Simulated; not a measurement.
# TmH₂: rattling a relaxed structure

It was reached by relaxing an invented guess, and it needn't be the stable form of this composition.

The calculation used DFT PBE, scalar-relativistic, plane waves, PAW, and for the lanthanide a 4f-in-core norm-conserving potential. Cutoff 690 eV; k points 12×12×6 on the computed 6-atom cell (Γ-centred); Gaussian smearing, width 0.10 eV; no spin polarisation.

The cell below (6 atoms, space group P6_3/mmc (No. 194)) is relaxed within its symmetry.

```
Tm H
1.0
     3.50205    0.00000    0.00000
    -1.75103    3.03287    0.00000
     0.00000    0.00000    6.25158
Tm H
2 4
Cartesian
  0.0000 2.0219 1.5629
  1.7510 1.0110 4.6887
  0.0000 2.0219 3.7169
  1.7510 1.0110 0.5911
  0.0000 2.0219 5.6605
  1.7510 1.0110 2.5347
```

For the test a repeat of it with 12 atoms (edges 3.50, 6.07, 6.25 Å) was strained at random (σ = 1.5 % a component), the atoms were moved at random (σ = 0.15 Å), and all was relaxed again on a coarse 6×4×4 mesh (in the run’s order of axes) with 0.20 eV smearing, with no symmetry imposed.

Question: Is the structure stable against such a distortion?

Answer: It returns, within 1 meV/atom of the unmoved cell on that mesh and with the same symmetry when read at 0.1 Å (Cmcm at 0.01 Å, so small strains and shifts remain). No instability shows in this cell; modes of other wave vectors, which need another repeat, aren't tested. Another cell of TmH2 relaxed alike, in Fm-3m, lies 210 meV/atom lower, so this cell isn't the stable form at this level.

The lanthanide is trivalent by construction, without f bands, f moments or other valences.

Wall-clock times, where recorded: PBE single point (12 atoms), 25 s; PBE cell relaxation (3 runs, 3 to 12 atoms), 45 s to 6.3 min each. They ran on one thread of Arm Neoverse V1. Launch command: `dft run input.yaml --threads 1 --pin off --max-ram 2560MiB --backend cpu --events-out ev --progress --plain --runs-dir out`. This isn't a like-for-like benchmark. The hosts were shared with other jobs. The program was a development build.
